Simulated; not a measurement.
4 guesses for ZrBr3 and where they end

The calculation used DFT PBE, scalar-relativistic, plane waves, PAW. Settings: cutoff 420 eV, Γ-centred meshes spaced at most about 0.3 Å⁻¹, and about 0.25 Å⁻¹ or finer for metals (2π included), Gaussian smearing. Collinear spin in cells that started with moments and kept them past the coarse steps, no spin elsewhere.

Each guess was relaxed in cell and atoms at zero pressure, within the symmetry of its start. Temperature and zero-point effects are left out. Coordination counts Br atoms around Zr (those within 1.25 times the shortest such distance or 1.15 times the sum of covalent radii; a plus sign parts nearer from farther groups).

| guess | made from | start group | V start (Å³/atom) | end group | V end (Å³/atom) | coordination at the end | gap on mesh (eV) | largest moment (μB) | E over the lowest end (meV/atom) |
| --- | --- | --- | --- | --- | --- | --- | --- | --- | --- |
| 1 | DyAg3 type | I4/mmm | 27.5 | I4/mmm | 23.2 | Zr 8+4 | 0 | 0.8 | 342 |
| 2 | Tm3Mg type | P4/mmm | 38.5 | P4/mmm | 25.7 | Zr 8 | 0 | - | 0 |
| 3 | random cell | Im-3m | 33.2 | ? | ? | ? | ? | ? | ? |
| 4 | Ag3Pt type | Pm-3m | 25.9 | Pm-3m | 24.4 | Zr 12 | 0 | 0.9 | 612 |

Guess 3 as it starts:

```
Zr Br
1.0
    -3.21243    3.21243    3.21243
     3.21243   -3.21243    3.21243
     3.21243    3.21243   -3.21243
Zr Br
1 3
Direct
  0.00000 0.00000 0.00000
  0.00000 0.50000 0.50000
  0.50000 0.00000 0.50000
  0.50000 0.50000 0.00000
```

Question: Predict the end of this guess and its energy over the lowest end.

Answer: It ends in space group Im-3m (No. 229), with a = 6.115 Å, 28.6 Å³/atom and no gap, with moments up to 1.1 μB. It lies 0.73 eV/atom over the lowest end, above guess 4 and so the highest of the set. Counting Br atoms around Zr, this end has Zr 6 and the lowest (guess 2) has Zr 8.

```cif
data_structure
_symmetry_space_group_name_H-M 'Im-3m'
_symmetry_Int_Tables_number 229
_cell_length_a 6.1145
_cell_length_b 6.1145
_cell_length_c 6.1145
_cell_angle_alpha 90.000
_cell_angle_beta 90.000
_cell_angle_gamma 90.000
_cell_volume 228.61
loop_
_atom_site_label
_atom_site_type_symbol
_atom_site_symmetry_multiplicity
_atom_site_Wyckoff_symbol
_atom_site_fract_x
_atom_site_fract_y
_atom_site_fract_z
_atom_site_occupancy
Zr1 Zr 2 a 0.00000 0.00000 0.00000 1
Br1 Br 6 b 0.50000 0.00000 0.00000 1
```

Energies over the elements count from the elements' standard structures at the same level, with no fitted energy shifts. The references include crystalline Br.

Question: Is the lowest end bound against the elements?

Answer: Yes: its formation energy is −0.79 eV/atom. Whether it is stable depends on the other phases of the system, which aren't compared here.

No dispersion correction is applied, so the spacing and binding between layers, chains or molecules are poorly described (P4/mmm), and this can change margins and order among such cells. In P4/mmm an odd number of electrons in the primitive cell allows no gap without spin; a larger cell or a magnetic state could open one. The reference form of Br is held partly by dispersion forces, which this level lacks. The magnetic state reached may not be the lowest. Cells relaxed within their symmetry can be saddle points. A lower structure may well exist outside this small set. Some types were kept out of the candidates beforehand, so the set may lack a known form.

Time and hardware: 4 of the runs behind this (PBE cell relaxation; inputs of 4 atoms) took 3.2 to 12 min of wall time each, on one thread of Intel Xeon at 2.5 GHz (Skylake/Cascade Lake). Launch command: `dft run input.yaml --threads 1 --pin off --max-ram 2560MiB --backend cpu --events-out ev --progress --plain --runs-dir out`. The hosts were shared, and the program was a development build.
